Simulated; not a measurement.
Molecular dynamics on a 2×2×1 supercell (16 atoms) of AlGaN2 (ordering on wurtzite), relaxed with r2SCAN. Forces come from r2SCAN: a Nosé-Hoover thermostat at fixed volume, 100 K, steps of 2 fs. Computed, non-magnetic; the trajectory is short and the cell small, so nothing here is a converged average. The structure comes from a prototype and may be hypothetical.

```yaml
crystal:
  lattice:
    - [6.2868504529, 0.0, 0.0]
    - [-3.1434252264, 5.444572202, 0.0]
    - [0.0, 0.0, 5.0929780183]
  atoms:
    - { symbol: Al, position: [0.1666666667, 0.3333333333, -0.0027286698] }
    - { symbol: Ga, position: [0.3333333333, 0.1666666667, 0.4992736221] }
    - { symbol: "N", position: [0.1666666667, 0.3333333333, 0.3690348426] }
    - { symbol: "N", position: [0.3333333333, 0.1666666667, 0.8844202052] }
    - { symbol: Al, position: [0.1666666667, 0.8333333333, -0.0027286698] }
    - { symbol: Ga, position: [0.3333333333, 0.6666666667, 0.4992736221] }
    - { symbol: "N", position: [0.1666666667, 0.8333333333, 0.3690348426] }
    - { symbol: "N", position: [0.3333333333, 0.6666666667, 0.8844202052] }
    - { symbol: Al, position: [0.6666666667, 0.3333333333, -0.0027286698] }
    - { symbol: Ga, position: [0.8333333333, 0.1666666667, 0.4992736221] }
    - { symbol: "N", position: [0.6666666667, 0.3333333333, 0.3690348426] }
    - { symbol: "N", position: [0.8333333333, 0.1666666667, 0.8844202052] }
    - { symbol: Al, position: [0.6666666667, 0.8333333333, -0.0027286698] }
    - { symbol: Ga, position: [0.8333333333, 0.6666666667, 0.4992736221] }
    - { symbol: "N", position: [0.6666666667, 0.8333333333, 0.3690348426] }
    - { symbol: "N", position: [0.8333333333, 0.6666666667, 0.8844202052] }
kpoints:
  mp_grid: { grid: [3, 3, 4] }
hamiltonian:
  xc: r2scan
scf:
  occupations: { method: fermi_dirac, width: 0.02 }
md:
  ensemble: nvt_nose_hoover
  temperature: 100
  timestep: 2.0
  n_steps: 30
  initial_velocities: maxwell_boltzmann
  seed: 4404
```

Command: `dft run input.yaml --threads 4 --pin off --max-ram 3686MiB --backend cpu --events-out ev --progress --plain --runs-dir out`.

Question: It ran on 4 threads of Arm Neoverse N1 (shared host). About how long did it take, and what peak of host memory did it reach?

Answer: About 6.6 min, with a peak of 1.2 GiB.

| step | t (fs) | T (K) | free energy F from step 0 (meV/atom) | kinetic energy (meV/atom) | largest force (eV/Å) |
| --- | --- | --- | --- | --- | --- |
| 0 | 0 | 100 | 0.0 | 12.1 | 0.00 |
| 1 | 2 | 96 | 0.5 | 11.7 | 0.28 |
| 2 | 4 | 85 | 1.8 | 10.3 | 0.56 |
| 3 | 6 | 70 | 3.7 | 8.5 | 0.81 |
| 4 | 8 | 53 | 5.7 | 6.5 | 1.02 |
| 5 | 10 | 39 | 7.5 | 4.7 | 1.18 |
| 6 | 12 | 29 | 8.8 | 3.5 | 1.28 |
| 7 | 14 | 25 | 9.2 | 3.0 | 1.32 |
| 8 | 16 | 27 | 8.9 | 3.3 | 1.30 |
| 9 | 18 | 34 | 8.1 | 4.1 | 1.21 |
| 10 | 20 | 43 | 7.0 | 5.2 | 1.08 |
| 11 | 22 | 52 | 6.0 | 6.3 | 0.92 |
| 12 | 24 | 57 | 5.3 | 7.0 | 0.73 |
| 13 | 26 | 59 | 5.1 | 7.2 | 0.59 |
| 14 | 28 | 56 | 5.5 | 6.8 | 0.61 |
| 15 | 30 | 50 | 6.3 | 6.1 | 0.67 |
| 16 | 32 | 42 | 7.4 | 5.1 | 0.78 |
| 17 | 34 | 34 | 8.3 | 4.2 | 0.85 |
| 18 | 36 | 29 | 9.0 | 3.5 | 0.89 |
| 19 | 38 | 28 | 9.1 | 3.4 | 0.98 |
| 20 | 40 | 31 | 8.8 | 3.8 | 1.07 |
| 21 | 42 | 38 | 8.0 | 4.6 | 1.10 |
| 22 | 44 | 47 | 6.9 | 5.7 | 1.08 |
| 23 | 46 | 55 | 5.9 | 6.7 | 1.02 |
| 24 | 48 | 62 | 5.2 | 7.5 | 0.91 |
| 25 | 50 | 65 | 4.9 | 7.9 | 0.78 |
| 26 | 52 | 65 | 5.1 | 7.8 | 0.75 |
| 27 | 54 | 62 | 5.5 | 7.5 | 0.79 |
| 28 | 56 | 57 | 6.1 | 6.9 | 0.82 |
| 29 | 58 | 54 | 6.7 | 6.5 | 0.86 |
| 30 | 60 | 52 | 7.0 | 6.2 | 0.86 |

The temperature starts at 100 K, is lowest at step 7 (25 K, 14 fs) and ends at 52 K. The thermostat hasn't had time to restore it. The atoms start on their lattice sites with kinetic energy alone, so much of it first passes into potential energy. By the last step the atoms have moved 0.03 Å in the root mean square, the drift of the whole cell taken out, 0.04 Å at most.

Positions (Å) and forces (eV/Å) at step 30:
```
Al  -0.019   1.819   0.010     0.659  -0.188  -0.344
Ga   1.586   0.899   2.541     0.164   0.187   0.326
N    0.029   1.809   1.892    -0.465  -0.043  -0.056
N    1.589   0.892   4.516    -0.436   0.211  -0.173
Al  -1.577   4.527  -0.013     0.311   0.130  -0.016
Ga  -0.018   3.628   2.511     0.288  -0.099   0.690
N   -1.559   4.546   1.891    -0.544  -0.254  -0.334
N    0.014   3.621   4.503    -0.408  -0.037  -0.058
Al   3.134   1.806  -0.007     0.197   0.132  -0.301
Ga   4.741   0.911   2.579    -0.397   0.099  -0.559
N    3.144   1.809   1.854     0.357   0.201   0.752
N    4.729   0.886   4.512    -0.249   0.617   0.070
Al   1.556   4.551  -0.027     0.310  -0.529   0.371
Ga   3.128   3.642   2.525     0.032  -0.200   0.181
N    1.535   4.552   1.891     0.566   0.001  -0.292
N    3.157   3.637   4.515    -0.387  -0.229  -0.259
```
